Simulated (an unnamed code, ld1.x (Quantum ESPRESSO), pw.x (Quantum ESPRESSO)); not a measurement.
**Al: does the ultrasoft potential hold in the solid?**

| Item | Value |
| --- | --- |
| Element | aluminium (Al) |
| Generator | ld1.x (Quantum ESPRESSO) 7.5 |
| Type | ultrasoft |
| Functional | PBE |
| Relativity | scalar-relativistic |
| Frozen core | [Ne] |
| Valence charge | 3 |
| Reference configuration | 3s2 3p0 (charge +1) |
| Partial waves | 3s (bound): rcut 1.75, rcutus 2.00 bohr; 3s channel at 2.05 Ry: rcut 1.75, rcutus 2.00 bohr; 3p (bound, empty): rcut 2.40, rcutus 2.85 bohr; 3p channel at 1.7 Ry: rcut 2.40, rcutus 2.85 bohr; 3d channel at 0.2 Ry: rcut 1.85, rcutus 2.15 bohr |
| Local potential | all-electron potential smoothed inside 2.55 bohr (lloc = -1) |
| Core correction | a·sin(br)/r model core inside 1.50 bohr |
| Augmentation charge | PSQ, inside the norm-conserving radii |

Atomic tests: cutoffs needed: 8 Ry and 10 Ry (the cutoffs (Ry, on a coarse ladder) from which the occupation-weighted sum of valence levels, in a spherical-Bessel basis at the reference potential, stays within 10 and 1 mRy of its value at 400 Ry); ghost test: no extra level below or beside the all-electron valence levels (s, p, d, f tested) (spherical-Bessel basis up to 400 Ry, 20 bohr box); largest excitation error: +52 meV (all-electron minus pseudo) for 3s0 3p3, out of 7 test configurations.

Crystal test: fcc Al in pw.x 7.5, no spin, 14³ k-points, Fermi–Dirac smearing 0.01 Ry, cutoffs 40/320 Ry. The reference is all-electron LAPW (unnamed code) with the same functional, mesh and smearing; V0 and B0 come from Birch–Murnaghan fits to the pressures at five volumes. Errors are pseudo minus all-electron; Δ is the rms difference of the E(V) curves that follow from these fits, minima aligned, over ±6 % about the mean V0. Mesh and smearing are coarse, so the numbers serve the comparison and aren't converged zero-temperature values; the lattice is a test structure that the element need not adopt.

```
V (Å³/atom)  P all-electron (GPa)  P pseudo (GPa)
     15.701                  4.22            5.50
     16.114                  1.87            2.86
     16.527                 -0.17            0.57
     16.940                 -1.94           -1.41
     17.353                 -3.46           -3.12
```

All-electron: a0 = 4.040 Å (V0 = 16.49 Å³/atom), B0 = 76.6 GPa.

Pseudopotential: mean pressure error (GPa): +0.77; a0 (Å): 4.053; a0 error (%): +0.30; B0 error (%): +7.4; Δ (meV/atom): 2.8. The largest radius (2.85 bohr) exceeds half the bond length (2.70 bohr), so the spheres overlap, which is one possible source of error among others.

Problem. At the middle volume, how do free energy and pressure move when the wave cutoff is lowered (ecutrho held at 320 Ry)?

Solution.

```tsv
cutoff (Ry)	shift of F (meV/atom)	shift of P (GPa)
18	+2.6	-0.06
24	+0.9	+0.01
32	+0.3	-0.01
```

The run at the middle volume (104 k-points, 7 iterations) took about 6.3 s on one core of a shared host (Neoverse-V1, 32 threads, 247 GiB, load 28).
